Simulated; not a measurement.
Theory: DFT PBE, scalar-relativistic, plane waves, PAW. All cells share a 420 eV cutoff and Γ-centred k meshes spaced at most about 0.3 Å⁻¹ (about 0.25 or finer for metals, 2π included). No spin polarisation in the final relaxations.

These are static total energies at zero pressure.

Compare these two cells of Al4FeCo3, each relaxed at this level.

A.

```yaml
crystal:
  lattice:
    - [4.03613, 0.00000, 0.00000]
    - [0.00000, 4.03613, 0.00000]
    - [0.00000, 0.00000, 5.71132]
  atoms:
    - { symbol: Al, position: [0.00000, 0.50000, 0.75281] }
    - { symbol: Al, position: [0.00000, 0.50000, 0.24719] }
    - { symbol: Al, position: [0.50000, 0.00000, 0.75281] }
    - { symbol: Al, position: [0.50000, 0.00000, 0.24719] }
    - { symbol: Fe, position: [0.50000, 0.50000, 0.00000] }
    - { symbol: Co, position: [0.00000, 0.00000, 0.00000] }
    - { symbol: Co, position: [0.00000, 0.00000, 0.50000] }
    - { symbol: Co, position: [0.50000, 0.50000, 0.50000] }
```

B.

```yaml
crystal:
  lattice:
    - [-2.85419, 2.85419, 2.85419]
    - [2.85419, -2.85419, 2.85419]
    - [2.85419, 2.85419, -2.85419]
  atoms:
    - { symbol: Al, position: [0.00000, 0.50000, 0.00000] }
    - { symbol: Al, position: [0.50000, 0.50000, 0.50000] }
    - { symbol: Al, position: [0.00000, 0.00000, 0.50000] }
    - { symbol: Al, position: [0.50000, 0.00000, 0.00000] }
    - { symbol: Fe, position: [0.00000, 0.00000, 0.00000] }
    - { symbol: Co, position: [0.50000, 0.00000, 0.50000] }
    - { symbol: Co, position: [0.50000, 0.50000, 0.00000] }
    - { symbol: Co, position: [0.00000, 0.50000, 0.50000] }
```

**Question.** Which arrangement of the elements on these sites is preferred, and by what margin?

**Answer.** They are level within the accuracy (3 meV/atom apart, with B the lower in these runs). The two share one framework of sites and differ in which element sits where. A has space group P4/mmm (No. 123), 11.6 Å³/atom and no gap on its mesh; B has space group Im-3m (No. 229), 11.6 Å³/atom and no gap. Counting all near atoms (those within 1.25 times the shortest distance at each site; a plus sign parts nearer from farther groups), A and B both have Al 8+6, Fe 8+6, Co 8+6. In A, Al is surrounded by 2 Fe at 2.46 Å, 6 Co at 2.46–2.48 Å and 6 Al at 2.82–2.89 Å; around Fe lie 8 Al at 2.46 Å and 6 Co at 2.85–2.86 Å; Co on its first site has 8 Al at 2.46 Å, 4 Fe at 2.85 Å and 2 Co at 2.86 Å; 2 more sites not described. In B, Al has 2 Fe at 2.47 Å, 6 Co at 2.47 Å and 6 Al at 2.85 Å; Fe has 8 Al at 2.47 Å and 6 Co at 2.85 Å; around Co lie 8 Al at 2.47 Å, 2 Fe at 2.85 Å and 4 Co at 2.85 Å. Both come from invented guesses.

For metals, differences of a few meV/atom aren't resolved. Trial moments died out on the coarse mesh in P4/mmm and Im-3m; another magnetic start might hold.

Wall times with 8 atoms in the input, where recorded: PBE single point (2 runs), 20 to 54 s each; PBE cell relaxation (2 runs), 64 s to 1.7 min each. They ran on one thread of Intel Xeon Platinum 8259CL (Skylake/Cascade Lake). Launch command: `dft run input.yaml --threads 1 --pin off --max-ram 2560MiB --backend cpu --events-out ev --progress --plain --runs-dir out`. Each time covers all that its run computed. The hosts were shared with other jobs. The program was a development build.
